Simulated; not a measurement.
An input:

```yaml
crystal:
  lattice:
    - [-1.2254883435, 1.2254883435, 1.2254883435]
    - [1.2254883435, -1.2254883435, 1.2254883435]
    - [1.2254883435, 1.2254883435, -1.2254883435]
  atoms:
    - { symbol: Be, position: [0.0, 0.0, 0.0] }
hamiltonian:
  xc: revpbe
  pseudopotentials:
    kind: paw
    paw:
      Be: "pseudopotentials/Be.paw"
basis:
  ecutwfc: 420
  fft_grid_basis: typed
kpoints:
  mp_grid: { grid: [20, 20, 20], shift: [0, 0, 0] }
magnetization:
  spin_polarized: false
scf:
  occupations: { method: fermi_dirac, width: 0.1 }
  lower_state_search: "off"
output:
  stress: true
```

and its output:

```
Engine: dft, aarch64-unknown-linux-gnu
Pseudopotentials: kind: paw
Pseudopotential: Be, paw, valence charge 2, recommended cutoff 420 eV (normal) 
Functional definition: revPBE
  parameter kappa = 1.245
  parameter beta = 0.06672455060314922
  exchange = pbe_x(kappa = kappa, mu = beta*pi^2/3)
  correlation = pbe_c(beta = beta)
Crystal: 1 atoms, lattice volume = 7.362 Å³
Basis set: ecut = 420 eV, 141 PW (Γ)
Bands: 5, of which v1, the nominal top of the filled ones, is band 1 counted from 1 (0 counted from 0)
Symmetry: 48 space group operations
Space group: Im-3m (ITA 229), of the structure as read, at distance tolerance 1.9e-5 Å
k-points: 256 of 8000
Non-local potential: Be, projectors of the file, l = 0: 2, l = 1: 2, l = 2: 1
PAW form: soft (Blöchl's): semilocal exchange-correlation on the pseudo side does not see the compensation charge
PAW frozen core: Be, regenerated for the run's functional, and the local potential with it (the file was generated under x = pbe(κ = 0.804, μ = 0.2195149727645171), c = pbe(β = 0.06672455060314922))
PAW one-centre angular grid: Be, 110 points (default); XC on 64 Gauss nodes
Initial density: superposition of atomic densities (neutral atoms: chi_scale 0, normalization atom), corrected by the library's trained network
Initial wavefunctions: pseudopotential atomic-orbital guess
Functional: x = revpbe(κ = 1.245, μ = 0.2195149727645171), c = pbe(β = 0.06672455060314922)
SCF iter   1: F=—  HF=-93.320929 eV  |F-HF|=—  |Δ(HF+E_count)|=         —  Δρ=1.82e-3  dr2=1.48e-4  ethr=1.77e-3  ⟨swp⟩=4.5  Hψ=11665  notcnv=0
SCF iter   2: F=—  HF=-93.320980 eV  |F-HF|=—  |Δ(HF+E_count)|=   5.04e-5  Δρ=8.82e-4  dr2=3.46e-5  ethr=7.41e-6  ⟨swp⟩=1.2  Hψ=3375  notcnv=0
SCF iter   3: F=—  HF=-93.320970 eV  |F-HF|=—  |Δ(HF+E_count)|=   9.31e-6  Δρ=1.55e-5  dr2=8.66e-9  ethr=1.73e-6  ⟨swp⟩=1.1  Hψ=1403  notcnv=0
iter 4 did not close the SCF: its close was put off for the readings that it lacked (scf_convergence_deferred on its scf_iter line)
SCF iter   4: F=-93.320970 eV  HF=-93.320970 eV  |F-HF|=1.41e-10  |Δ(HF+E_count)|=   7.60e-9  Δρ=2.25e-6  dr2=1.38e-10  ethr=4.33e-10  ⟨swp⟩=1.9  Hψ=1621  notcnv=0
iter 5 did not close the SCF: its close was put off for the readings that it lacked (scf_convergence_deferred on its scf_iter line)
SCF iter   5: F=-93.320970 eV  HF=-93.320970 eV  |F-HF|=1.76e-12  |Δ(HF+E_count)|=  1.43e-10  Δρ=2.33e-7  dr2=1.17e-12  ethr=6.91e-12  ⟨swp⟩=1.2  Hψ=1411  notcnv=0
SCF iter   6: F=-93.320970 eV  HF=-93.320970 eV  |F-HF|=2.84e-14  |Δ(HF+E_count)|=  1.66e-12  Δρ=1.61e-8  dr2=7.41e-15  ethr=1.00e-12  ⟨swp⟩=1.0  Hψ=3160  notcnv=0
SCF 1 converged in 6 iterations: F = -93.320970 eV  dr2 = 7.41e-15
SCF converged after 6 iterations
Free energy (F): -93.320970 eV
Harris-Foulkes:  -93.320970 eV  (|F-HF|=2.84e-14)
Internal energy: -93.317272 eV  (E = F + TS)
E sigma→0 (E₀):  -93.319121 eV
Entropy (-TS):   -0.003698 eV (-3.698 meV/atom)
Fermi energy:    9.775540 eV
--- Per-component energies (eV) ---
  E_band       = 7.312610
  E_kinetic    = 22.044069
  E_local      = 3.470020  (includes V_loc(G=0)·N_el)
  E_nonlocal   = 4.311973
  E_hartree    = 0.026714
  E_xc         = -20.152984
  E_vxc        = -21.242480  (∫ρ·V_xc dr)
  E_paw        = -60.249681  (= ΣΔE_a)
  E_vpaw       = -1.324398  (= ΣTr[D̂ρ^β])
  E_aug_tail   = -0.000001  (compensation charges beyond the density's cutoff)
  E_ewald      = -42.761461
  E_core_change = -0.005923  (= ΣΔE_core)
  E_smearing   = -0.003698  (= −TS)
  E_closure    = 0.000000  (closes the sum)
  Σ components = -93.320970   (vs F -93.320970, Δ=0.00e0)
--- Stress (GPa, compression-positive) ---
       11.240857      -0.000000       0.000000
       -0.000000      11.240857       0.000000
       -0.000000       0.000000      11.240857
  P = ⅓ Tr σ = 11.2409 GPa (112.409 kbar)
```

Run time: the revPBE equation of state behind this took 0.61 s of wall time on 2 threads of Arm Neoverse V1. The host was shared with other jobs. The program was a development build.
